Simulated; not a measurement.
The computed numbers are results of PBE, scalar-relativistic (no spin polarisation) in a plane-wave PAW code at 420 eV, 12×12×12 k-mesh, Gaussian smearing of 0.05 eV; PAW files: the program's generated set soft_2.

A crystal of composition XO, relaxed at this level of theory, gives this pattern between 10° and 80°.

Cu Kα1 powder pattern (kinematic, no thermal factors).
```json
{"2θ (°)": "28.22", "relative intensity": "79"}
{"2θ (°)": "40.33", "relative intensity": "100"}
{"2θ (°)": "49.95", "relative intensity": "23"}
{"2θ (°)": "58.35", "relative intensity": "16"}
{"2θ (°)": "66.06", "relative intensity": "30"}
{"2θ (°)": "73.32", "relative intensity": "32"}
```

Question: Which lattice and cell does the pattern come from?

Answer: Cubic, space group Pm-3m (No. 221), a = 3.160 Å, b = 3.160 Å, c = 3.160 Å, α = 90.00°, β = 90.00°, γ = 90.00°. The line positions fix the lattice at most, not the space group, and lines under 1 % of the strongest aren't listed; this is the group of the computed cell.

The calculation on XO, where X is one element, gave:

| Property | Result |
| --- | --- |
| Band gap | zero (metallic) |
| Density of states at the Fermi level | about 0.5 states/(eV·atom) |
| Bader charges | X 1.33; O -1.33 e |
| f electrons (orthogonalised atomic orbitals) | X 0.29 |
| Formation energy from the elements (0 K, uncorrected) | -2.25 eV/atom |
| Bulk modulus (Birch–Murnaghan) | 121 GPa |
| Pressure derivative B0′ | 4.6 |

Sites: X on 1a, O on 1b.

Question: Which element is X?
A. Ba
B. La
C. Pr
D. Cs

Answer: B. X is La, so the compound is LaO.

The cell came from substitution into a structure type; no database entry of this phase was matched, which doesn't show that none exists.

For elements this heavy, spin–orbit coupling would shift levels and gaps; it isn't included here. The cell is a metal with an odd number of electrons, and spin polarisation wasn't tried.

Run times: 8 of the runs behind this (PBE single point; inputs of 2 atoms) took 1 to 7.3 s of wall time each (median 1.1 s), on 2 threads of Arm Neoverse V2. Launch command: `dft run input.yaml --threads 2 --pin off --max-ram 2662MiB --backend cpu --events-out ev --progress --plain --runs-dir out`. The hosts were shared, and the program was a development build.
